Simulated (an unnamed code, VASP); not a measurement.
# Ni4N (N/Ni(111)) in two plane-wave programs, part 2 of 3

Aim: how closely do two programs agree when they are given the same cell, functional and k mesh? Of the first pair: The structure shown is the start of the unnamed-code relaxation below; VASP solves that cell, so the two are compared at the walk's first step.

VASP 6.6.1 and the unnamed code.

So far: The starting structure; the unnamed code: relaxation, PBE.

### Step 3. VASP: single point, PBE, start cell, pair 1

Level of this step: PBE, spin-polarised from a ferromagnetic start; plane waves and PAW (Ni, N) (VASP).

The same cell, functional, mesh and smearing now go to VASP, with its own data sets.

Lines of VASP's logs that name or quote its potential files are left out.

Input file INCAR:

```
SYSTEM = Ni4N
PREC = Accurate
ENCUT = 520
EDIFF = 1E-06
NELM = 200
ISMEAR = -1
SIGMA = 0.1
LREAL = .FALSE.
ALGO = Normal
GGA = PE
NBANDS = 33
ISPIN = 2
MAGMOM = 0.71 0.68 0.5 -0 -0.03
LASPH = .TRUE.
LMAXMIX = 4
LORBIT = 11
LWAVE = .FALSE.
LCHARG = .FALSE.
ISIF = 2
LDIPOL = .TRUE.
IDIPOL = 3
DIPOL = 0.5 0.5 0.509
LVHAR = .TRUE.
GGA_COMPAT = .FALSE.
NELMDL = -8
KPAR = 4
```

Input file POSCAR:

```
Ni4N
1.0
    2.4890158698      0.0000000000      0.0000000000
    1.2445079349      2.1555509736      0.0000000000
    0.0000000000      0.0000000000     25.4661806774
Ni N
4 1
Direct
    0.0000000242      0.0000000041      0.3534098856
    0.3333333575      0.3333333374      0.4332127043
    0.6666666908      0.6666666707      0.5127501908
    0.0000000242      0.0000000041      0.5914890886
    0.3333333575      0.3333333374      0.6465901271
```

Input file KPOINTS:

```
Automatic mesh
0
Gamma
12 12 1
0 0 0
```

PAW data sets: Ni and N (PBE family, release 64).

Run with:

```
> mpirun -np 4 vasp_std
```

Numbers of over 12 decimals in the logs are rounded to 6 here.

What it wrote:

```text
[banner, memory and clock lines left out]
running    4 mpi-ranks, on    1 nodes
 distrk:  each k-point on    1 cores,    4 groups
 distr:  one band on    1 cores,    1 groups

 POSCAR found type information on POSCAR NiN
 POSCAR found :  2 types and       5 ions
 LDA part: xc-table for (Slater+PW92), standard interpolation
 POSCAR, INCAR and KPOINTS ok, starting setup
 FFT: planning ... GRIDC
 FFT: planning ... GRID_SOFT
 FFT: planning ... GRID
 WAVECAR not read
 entering main loop
       N       E                     dE             d eps       ncg     rms          rms(c)
DAV:   1     0.335094146866E+03    0.33509E+03   -0.19912E+04  2508   0.143E+03
DAV:   2     0.411133679291E+01   -0.33098E+03   -0.30958E+03  2628   0.321E+02
DAV:   3    -0.322253381337E+02   -0.36337E+02   -0.33082E+02  3334   0.124E+02
DAV:   4    -0.338758318428E+02   -0.16505E+01   -0.16069E+01  2714   0.271E+01
DAV:   5    -0.339055245563E+02   -0.29693E-01   -0.29664E-01  3075   0.343E+00
DAV:   6    -0.339065739026E+02   -0.10493E-02   -0.10493E-02  3176   0.569E-01
DAV:   7    -0.339066166181E+02   -0.42715E-04   -0.42715E-04  3517   0.103E-01
DAV:   8    -0.339066171950E+02   -0.57697E-06   -0.57696E-06  2672   0.115E-02    0.278E+01
DAV:   9    -0.738245299439E+02   -0.39918E+02   -0.11680E+02  3336   0.220E+02    0.459E+01
DAV:  10    -0.627991255874E+02    0.11025E+02   -0.12122E+02  3390   0.151E+02    0.617E+01
DAV:  11    -0.445631745891E+02    0.18236E+02   -0.31331E+01  2956   0.398E+01    0.423E+01
DAV:  12    -0.444163849135E+02    0.14679E+00   -0.72241E+01  3267   0.941E+01    0.507E+01
DAV:  13    -0.332900044080E+02    0.11126E+02   -0.88383E+01  3583   0.870E+01    0.222E+01
DAV:  14    -0.316745138286E+02    0.16155E+01   -0.58464E+00  3079   0.277E+01    0.167E+01
[...]
DAV:  49    -0.270014252881E+02   -0.19510E-04   -0.43052E-07  1894   0.715E-03    0.362E-03
DAV:  50    -0.270014304950E+02   -0.52069E-05   -0.44963E-07  1833   0.779E-03    0.199E-03
DAV:  51    -0.270014335216E+02   -0.30266E-05   -0.85315E-08  1827   0.224E-03    0.155E-03
DAV:  52    -0.270014386614E+02   -0.51399E-05   -0.59900E-08  1770   0.167E-03    0.122E-03
DAV:  53    -0.270014409322E+02   -0.22708E-05   -0.36508E-08  1771   0.138E-03    0.118E-03
DAV:  54    -0.270014421647E+02   -0.12325E-05   -0.93350E-08  1782   0.332E-03    0.788E-04
DAV:  55    -0.270014432255E+02   -0.10608E-05   -0.31707E-08  1725   0.124E-03    0.329E-04
DAV:  56    -0.270014432515E+02   -0.26018E-07   -0.72111E-09  1717   0.499E-04
   1 F= -.27001443E+02 E0= -.26893830E+02  d E =-.215227E+00  mag=     1.6114
```

OUTCAR, selected parts (step 3):

```text
ion  position               nearest neighbor table
   1  0.000  0.000  0.353-   2 2.49   2 2.49   2 2.49
   2  0.333  0.333  0.433-   3 2.48   3 2.48   3 2.48   1 2.49   1 2.49   1 2.49
   3  0.667  0.667  0.513-   4 2.47   4 2.47   4 2.47   2 2.48   2 2.48   2 2.48
   4  0.000  0.000  0.591-   5 2.01   5 2.01   5 2.01   3 2.47   3 2.47   3 2.47
   5  0.333  0.333  0.647-   4 2.01   4 2.01   4 2.01

  LATTYP: Found a hexagonal cell.
 ALAT       =     2.4890158697
 C/A-ratio  =    10.2314255956

 Subroutine GETGRP returns: Found  6 space group operations
 (whereof  6 operations were pure point group operations)

The static configuration has the point symmetry C_3v.

 Found     19 irreducible k-points:

   k-points           NKPTS =     19   k-points in BZ     NKDIM =     19   number of bands    NBANDS=     33

   dimension x,y,z NGX =    20 NGY =   20 NGZ =  192
   dimension x,y,z NGXF=    40 NGYF=   40 NGZF=  384

   ENCUT  =  520.0 eV  38.22 Ry    6.18 a.u.   4.63  4.63 47.35*2*pi/ulx,y,z

   NELECT =      45.0000    total number of electrons

 k-points in reciprocal lattice and weights: Automatic mesh
   0.00000000  0.00000000  0.00000000       0.007
   0.08333333  0.00000000  0.00000000       0.042
   0.16666667 -0.00000000  0.00000000       0.042
   0.25000000 -0.00000000  0.00000000       0.042
   0.33333333 -0.00000000  0.00000000       0.042
   0.41666667  0.00000000  0.00000000       0.042
   0.50000000 -0.00000000  0.00000000       0.021
   0.16666667  0.08333333  0.00000000       0.042
   0.25000000  0.08333333  0.00000000       0.083
[...]
-0.41666667  0.25000000  0.00000000       0.083
  -0.33333333  0.33333333  0.00000000       0.014

 dipolmoment           0.000000      0.000000      0.068589 electrons x Angstroem

 average (electrostatic) potential at core
       1 -91.8002       2 -92.0138       3 -91.9371       4 -92.6436       5 -70.4278

 E-fermi :  -0.6647

 spin component 1
 k-point     1 :       0.0000    0.0000    0.0000
  band No.  band energies     occupation
    ...
     22      -1.5428      0.99985
     23      -1.5428      0.99985
     24      -1.2533      0.99723
     25      -1.2533      0.99723
     26      -0.7264      0.64973
     27       1.7432      0.00000
     28       1.7432      0.00000
     29       4.1776      0.00000
     30       5.4525      0.00000
     31       6.1701      0.00000
    ...

 k-point     2 :       0.0833    0.0000    0.0000
  band No.  band energies     occupation
    ...
     21      -1.8448      0.99999
     22      -1.7502      0.99998
     23      -1.5365      0.99984
     24      -1.2478      0.99708
     25      -1.1610      0.99306
     26       0.0402      0.00087
     27       1.3609      0.00000
     28       1.6807      0.00000
     29       4.3894      0.00000
     30       5.6488      0.00000
    ...

 k-point     3 :       0.1667   -0.0000    0.0000
  band No.  band energies     occupation
    ...
     20      -2.0012      1.00000
     21      -1.8670      0.99999
     22      -1.6014      0.99991
     23      -1.5344      0.99983
     24      -1.2354      0.99669
     25      -0.5617      0.26310
     26       0.5449      0.00001
     27       1.2615      0.00000
     28       1.5140      0.00000
     29       5.0113      0.00000
    ...

 k-point     4 :       0.2500   -0.0000    0.0000
  band No.  band energies     occupation
    ...
     20      -1.9065      1.00000
     21      -1.7434      0.99998
     22      -1.5248      0.99982
     23      -1.4840      0.99972
     24      -1.2247      0.99632
     25      -0.4481      0.10286
     26       0.6672      0.00000
     27       1.2905      0.00000
     28       2.6327      0.00000
     29       5.9850      0.00000
    ...

 k-point     5 :       0.3333   -0.0000    0.0000
  band No.  band energies     occupation
    ...
     20      -1.5754      0.99989
     21      -1.4686      0.99968
     22      -1.3872      0.99927
     23      -1.3637      0.99908
     24      -1.2125      0.99584
     25      -0.2184      0.01140
     26       1.0613      0.00000
     27       1.5799      0.00000
     28       4.1127      0.00000
     29       6.9838      0.00000
    ...

 k-point     6 :       0.4167    0.0000    0.0000
  band No.  band energies     occupation
    ...
     19      -1.3244      0.99864
     20      -1.2698      0.99765
     21      -1.1592      0.99293
     22      -1.1103      0.98853
     23      -1.0942      0.98655
     24      -0.5049      0.16834
     25       0.4670      0.00001
     26       0.8778      0.00000
     27       2.4880      0.00000
     28       4.8330      0.00000
    ...

  Total       -0.2117663     -0.2117663     -3.4955709      0.0000000      0.0000000      0.0000000
  in kB       -2.4832344     -2.4832344    -40.9900948      0.0000000      0.0000000      0.0000000
  external PRESSURE =     -15.3188545 kB  Pullay stress =       0.0000000 kB

  energy-cutoff  :      520.00
  volume of cell :      136.63
      direct lattice vectors                 reciprocal lattice vectors
     2.489015870  0.000000000  0.000000000     0.401765217 -0.231959256  0.000000000
     1.244507935  2.155550974  0.000000000     0.000000000  0.463918512  0.000000000
     0.000000000  0.000000000 25.466180677     0.000000000  0.000000000  0.039267765

 POSITION                                       TOTAL-FORCE (eV/Angst)
 -----------------------------------------------------------------------------------
      0.00000      0.00000      9.00000         0.000000      0.000000      0.155067
      1.24451      0.71852     11.03227         0.000000      0.000000     -0.201653
      2.48902      1.43703     13.05779         0.000000      0.000000     -0.468925
      0.00000      0.00000     15.06297         0.000000      0.000000      3.575578
      1.24451      0.71852     16.46618        -0.000000     -0.000000     -3.060067
 -----------------------------------------------------------------------------------
    total drift:                               -0.000038     -0.000005      0.000745

  FREE ENERGIE OF THE ION-ELECTRON SYSTEM (eV)
  ---------------------------------------------------
  free  energy   TOTEN  =       -27.0014432515 eV

  energy  without entropy=      -26.7862157567  energy(sigma->0) =      -26.89382950

 vacuum level on the upper side and lower side of the slab         6.707         4.393

 total charge
# of ion       s       p       d       tot
------------------------------------------
    1        0.487   0.380   8.302   9.169
    2        0.491   0.492   8.318   9.302
    3        0.503   0.504   8.334   9.341
    4        0.492   0.638   8.328   9.459
    5        1.369   2.023   0.000   3.392
--------------------------------------------------
tot          3.343   4.038  33.282  40.663

 magnetization (x)
# of ion       s       p       d       tot
------------------------------------------
    1       -0.007  -0.023   0.687   0.657
    2       -0.007  -0.023   0.651   0.622
    3       -0.004  -0.015   0.434   0.415
    4       -0.001  -0.007   0.008   0.000
    5       -0.001  -0.031   0.000  -0.033
--------------------------------------------------
tot         -0.019  -0.099   1.781   1.662

[... 6 further parts left out ...]
```

The magnetic state follows from one typed start and may not be the lowest.

### Step 4. Comparison

Known differences besides the potentials themselves: VASP starts from the moments at which the unnamed code ended; the data sets hold 77 valence electrons in the unnamed code (on its default PAW (the set named soft_2) files) and 45 in VASP; the cutoff is 420 eV in the unnamed code and 520 eV in VASP. Total energies have different zeros and are not compared.

Forces (eV/Å; atoms numbered as in POSCAR):

| atom | unnamed code x, y, z | VASP x, y, z |
| --- | --- | --- |
| Ni1 | 0.000, 0.000, 0.157 | 0.000, 0.000, 0.155 |
| Ni2 | 0.000, 0.000, -0.205 | 0.000, 0.000, -0.202 |
| Ni3 | 0.000, 0.000, -0.481 | 0.000, 0.000, -0.469 |
| Ni4 | 0.000, 0.000, 3.666 | 0.000, 0.000, 3.576 |
| N5 | 0.000, 0.000, -3.137 | 0.000, 0.000, -3.060 |

The forces differ by 31 meV/Å r.m.s., which is 2.5 % of the r.m.s. force of 1.223 eV/Å (both taken over all components). Moments aren't recorded for both runs of this pair, so they may hold unlike magnetic states. Where the cell holds vacuum, a pressure given here is an average over it and none of the material.

### Step 5. The unnamed code: relaxation, PBE

This run makes the geometry at which the two programs are then compared.

The structure compared here is the end of the unnamed-code relaxation.

This is the run of step 2 again, met here at its other cell.

### Step 6. VASP: single point, PBE, relaxed atoms in a fixed cell, pair 2

The same cell, functional, mesh and smearing now go to VASP, with its own data sets.

INCAR is that of step 3.

Input file POSCAR:

```
Ni4N
1.0
    2.4890158698      0.0000000000      0.0000000000
    1.2445079349      2.1555509736      0.0000000000
    0.0000000000      0.0000000000     25.4661806774
Ni N
4 1
Direct
    1.0000000000      1.0000000000      0.3534098856
    0.3333333333      0.3333333333      0.4332127022
    0.6666666666      0.6666666666      0.5126834415
    1.0000000000      1.0000000000      0.5968596314
    0.3333333333      0.3333333333      0.6400892179
```

KPOINTS is that of step 3.

Run with:

```
> mpirun -np 4 vasp_std
```

What it wrote:

```text
[... set-up lines as in an earlier step ...]
 entering main loop
       N       E                     dE             d eps       ncg     rms          rms(c)
DAV:   1     0.341489308018E+03    0.34149E+03   -0.19934E+04  2508   0.143E+03
DAV:   2     0.638139713413E+01   -0.33511E+03   -0.31374E+03  2579   0.322E+02
DAV:   3    -0.335227455119E+02   -0.39904E+02   -0.36582E+02  3503   0.128E+02
DAV:   4    -0.352059157683E+02   -0.16832E+01   -0.16615E+01  2754   0.271E+01
[...]
DAV:  62    -0.275821390362E+02   -0.42051E-05   -0.33076E-08  1739   0.136E-03    0.400E-04
DAV:  63    -0.275821426348E+02   -0.35986E-05   -0.22301E-08  1848   0.119E-03    0.686E-04
DAV:  64    -0.275821423736E+02    0.26124E-06   -0.12944E-08  1671   0.868E-04
   1 F= -.27582142E+02 E0= -.27480710E+02  d E =-.202865E+00  mag=     1.6646
```

Hardware: 4 MPI ranks of Intel Xeon Platinum 8488C (Sapphire Rapids), shared host.

OUTCAR, selected parts (step 6):

```text
  Total        2.8946865      2.8946865     -0.2187841      0.0000000      0.0000000     -0.0000000
  in kB       33.9439463     33.9439463     -2.5655270      0.0000000      0.0000000     -0.0000000
  external PRESSURE =      21.7741219 kB  Pullay stress =       0.0000000 kB

 POSITION                                       TOTAL-FORCE (eV/Angst)
 -----------------------------------------------------------------------------------
      0.00000      0.00000      9.00000         0.000000      0.000000      0.152385
      1.24451      0.71852     11.03227        -0.000000     -0.000000     -0.154130
      2.48902      1.43703     13.05609        -0.000000     -0.000000      0.013407
      0.00000      0.00000     15.19974         0.000000      0.000000     -0.126976
      1.24451      0.71852     16.30063         0.000000      0.000000      0.115314
 -----------------------------------------------------------------------------------
    total drift:                                0.000000      0.000000      0.000411

  FREE ENERGIE OF THE ION-ELECTRON SYSTEM (eV)
  ---------------------------------------------------
  free  energy   TOTEN  =       -27.5821423736 eV

  energy  without entropy=      -27.3792778561  energy(sigma->0) =      -27.48071011

 magnetization (x)
# of ion       s       p       d       tot
------------------------------------------
    1       -0.007  -0.023   0.690   0.660
    2       -0.007  -0.023   0.660   0.630
    3       -0.004  -0.017   0.483   0.462
    4       -0.001  -0.007  -0.002  -0.010
    5       -0.001  -0.024   0.000  -0.025
--------------------------------------------------
tot         -0.020  -0.094   1.831   1.717

[... 2 parts as in an earlier step ...]

[... 1 further part left out ...]
[key lines of the parts left out:]
E-fermi :  -0.6877
```

### Step 7. Side by side

What differs besides the data sets and the points named for the pairs above, as far as they apply: the data sets hold 77 valence electrons in the unnamed code (on its default PAW (the set named soft_2) files) and 45 in VASP; site moments are counted in spheres of each program's own size. Total energies have different zeros and are not compared.

Both answers:

| quantity | unnamed code | VASP | difference |
| --- | --- | --- | --- |
| total moment (μB) | 1.72 | 1.66 | +0.05 |
| moment on Ni1 (μB) | 0.70 | 0.66 | +0.04 |
| moment on Ni2 (μB) | 0.68 | 0.63 | +0.05 |
| moment on Ni3 (μB) | 0.50 | 0.46 | +0.04 |
| work function, lower of the two faces (eV) | 5.08 | 5.06 | +0.02 |
| work function, higher of the two faces (eV) | 7.45 | 7.46 | 0.00 |

Forces (eV/Å; atoms numbered as in POSCAR):

| atom | unnamed code x, y, z | VASP x, y, z |
| --- | --- | --- |
| Ni1 | 0.000, 0.000, 0.155 | 0.000, 0.000, 0.152 |
| Ni2 | 0.000, 0.000, -0.156 | 0.000, 0.000, -0.154 |
| Ni3 | 0.000, 0.000, 0.009 | 0.000, 0.000, 0.013 |
| Ni4 | 0.000, 0.000, -0.002 | 0.000, 0.000, -0.127 |
| N5 | 0.000, 0.000, -0.005 | 0.000, 0.000, 0.115 |

The forces differ by 45 meV/Å r.m.s., which is 62.7 % of the r.m.s. force of 0.071 eV/Å (both taken over all components). Where the cell holds vacuum, a pressure given here is an average over it and none of the material.

### Step 8. What the set-up changes

Further runs change the set-up of one program: the unnamed code's method, potentials or start, or VASP's data sets, cutoff or form of LDA. The table gives the unnamed code less VASP for each quantity, since a change that brings one quantity closer may part another.

| run | r.m.s. force difference (meV/Å) | total moment (μB) | work function, lower of the two faces (eV) | work function, higher of the two faces (eV) |
| --- | --- | --- | --- | --- |
| as above | 45 | 0.054 | 0.021 | -0.0031 |
| VASP with the data sets Ni_sv_GW and N | 25 | 0.0054 | 5.7e-4 | -0.012 |

### Step 9. The unnamed code: relaxation, PBE

This run makes the geometry at which the two programs are then compared. This pair takes another composition, Ni16N, with 17 atoms.

The structure compared here is the end of the unnamed-code relaxation.

Input file input.yaml:

```yaml
crystal:
  lattice:
    - [4.9780317395, 0.0, 0.0]
    - [2.4890158698, 4.3111019473, 0.0]
    - [0.0, 0.0, 25.4661806774]
  atoms:
    - { symbol: Ni, position: [0.0, 0.0, 0.3534098856], spin: 0.7 }
    - { symbol: Ni, position: [0.1666666667, 0.1666666667, 0.4332127022], spin: 0.72 }
    - { symbol: Ni, position: [0.3333333333, 0.3333333333, 0.51275018], spin: 0.72 }
    - { symbol: Ni, position: [0.0, 0.0, 0.5914890919], spin: 0.7 }
    - { symbol: Ni, position: [0.0, 0.5, 0.3534098856], spin: 0.7 }
    - { symbol: Ni, position: [0.1666666667, 0.6666666667, 0.4332127022], spin: 0.72 }
    - { symbol: Ni, position: [0.3333333333, 0.8333333333, 0.51275018], spin: 0.72 }
    - { symbol: Ni, position: [0.0, 0.5, 0.5914890919], spin: 0.7 }
    - { symbol: Ni, position: [0.5, 0.0, 0.3534098856], spin: 0.7 }
    - { symbol: Ni, position: [0.6666666667, 0.1666666667, 0.4332127022], spin: 0.72 }
    - { symbol: Ni, position: [0.8333333333, 0.3333333333, 0.51275018], spin: 0.72 }
    - { symbol: Ni, position: [0.5, 0.0, 0.5914890919], spin: 0.7 }
    - { symbol: Ni, position: [0.5, 0.5, 0.3534098856], spin: 0.7 }
    - { symbol: Ni, position: [0.6666666667, 0.6666666667, 0.4332127022], spin: 0.72 }
    - { symbol: Ni, position: [0.8333333333, 0.8333333333, 0.51275018], spin: 0.72 }
    - { symbol: Ni, position: [0.5, 0.5, 0.5914890919], spin: 0.7 }
    - { symbol: "N", position: [0.1666666667, 0.1666666667, 0.6465901144] }
magnetization:
  spin_polarized: true
kpoints:
  mp_grid: { grid: [6, 6, 1] }
hamiltonian:
  xc: pbe
scf:
  occupations: { method: fermi_dirac, width: 0.1 }
  convergence: { dr2_threshold: 1.0e-08 }
efield:
  axis: 3
  dipole_correction: true
  ramp_position: 0.97
  ramp_width: 0.06
relax:
  f_tol: 0.02
  max_steps: 60
  constraints: [{ sites: [0, 1, 4, 5, 8, 9, 12, 13] }]
output:
  dos: { projected: true, e_range: [-8, 4] }
  write_potential: true
  write_density: true
  volumetric_format: npy
  elf: true
```

Run with:

```
> dft run input.yaml --threads 4 --pin off --max-ram 16384MiB --backend cpu --events-out ev --progress --plain --runs-dir out
```

What it wrote:

```text
[...]
Crystal: 17 atoms, lattice volume = 546.525 Å³
Basis set: ecut = 420 eV, 10663 PW (Γ), exchange–correlation on 72×72×360 points (8 copies of the dense FFT grid, shifted against one another)
Bands: 183, of which v1, the nominal top of the filled ones, is band 147 counted from 1 (146 counted from 0)
Symmetry: 6 space group operations
k-points: 7 of 36 (time reversal used)
[...]
Starting moments: Σ|m| = 11.36 μB on 16 of 17 sites
[...]
- { symbol: Ni, position: [0.0, 0.500000, 0.3534098856] }
    - { symbol: Ni, position: [0.166667, 0.666667, 0.4332127022] }
    - { symbol: Ni, position: [0.333335, 0.833331, 0.512325] }
    - { symbol: Ni, position: [-0.00224107, 0.504482, 0.594968] }
    - { symbol: Ni, position: [0.500000, -1.7959490104491818e-17, 0.3534098856] }
[...]
- { symbol: Ni, position: [0.5, 0.500000, 0.3534098856] }
    - { symbol: Ni, position: [0.666667, 0.666667, 0.4332127022] }
    - { symbol: Ni, position: [0.833333, 0.833333, 0.513541] }
    - { symbol: Ni, position: [0.5, 0.500000, 0.589816] }
    - { symbol: N, position: [0.166667, 0.166667, 0.633416] }
```

Elapsed: 7.9 min, on 4 threads of Intel Xeon Platinum 8259CL at 2.50GHz (Skylake/Cascade Lake), shared host; peak memory 3.1 GiB.

(Part 2 of 3 ends here.)

[Lines on the potential files, build, host, timing and source positions are cut from VASP's logs without a mark.]

[Logs are printed without paths, hosts, clocks, repeated set-up lines and the standing remarks that a program may print on its own settings, such as how far it seeks lower states.]

[Hosts, paths, dates, database ids (printed as entryN), source tags and the programs' standing remarks are cut or masked in the printed files.]

[VASP runs that did not converge can be left out without a line of their own.]
